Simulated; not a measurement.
# What DFT gives for AlTe3

```yaml
crystal:
  lattice:
    - [3.36164, 5.82254, 0.00000]
    - [-3.36164, 5.82254, 0.00000]
    - [0.00000, -3.88169, 5.66380]
  atoms:
    - { symbol: Al, position: [0.00000, 0.00000, 0.00000] }
    - { symbol: Te, position: [0.17520, 0.32410, 0.24900] }
    - { symbol: Te, position: [0.74970, 0.17520, 0.24900] }
    - { symbol: Te, position: [0.32410, 0.74970, 0.24900] }
    - { symbol: Te, position: [0.82480, 0.67590, 0.75100] }
    - { symbol: Te, position: [0.25030, 0.82480, 0.75100] }
    - { symbol: Te, position: [0.67590, 0.25030, 0.75100] }
    - { symbol: Al, position: [0.50000, 0.50000, 0.50000] }
```

Single point with PBE, no spin polarisation. Cutoff 420 eV, PAW datasets, 6×6×6 Γ-centred k mesh, gaussian filling (width 0.2337 eV).

Problem. Give the Bader charges.

Solution. Bader charges in e: Al +2.11, Te -0.70. In the mean Al gives up most and Te takes most.

Problem. Is the cell too large or too small?

Solution. The pressure is 18.4 GPa (compression positive), so with the atoms held at these fractions the cell would first expand; the forces are large, so a full relaxation may end otherwise. The principal stresses 18.1, 18.1, 19.1 GPa differ, so its shape would change too.

Problem. Is there a gap?

Solution. It is a metal, with about 6.9 states/eV a cell as the mean within 0.25 eV of the Fermi level, mostly Te p (92 %).

Problem. Where is the largest force?

Solution. The largest is on Te2 (and as large on other atoms): 1.18 eV/Å, components (-1.18, 0.07, 0.07). It makes 106° with the line to a nearest neighbour, Al1 at 2.45 Å.

Problem. What is the formation energy?

Solution. 0.69 eV an atom against the elements' usual phases (free molecules for gases, crystals otherwise, with no correction for O₂ or N₂), so at this geometry it isn't bound against them. Relaxing would lower it.

Origin: a known structure type with other elements, at an estimated volume, so it need not be a known compound. Caveats: wide smearing; atoms or cell far from equilibrium.

The run behind this (8 atoms in its input) needed 1.8 min (wall time) on one thread (processor not recorded). The program was a development build.
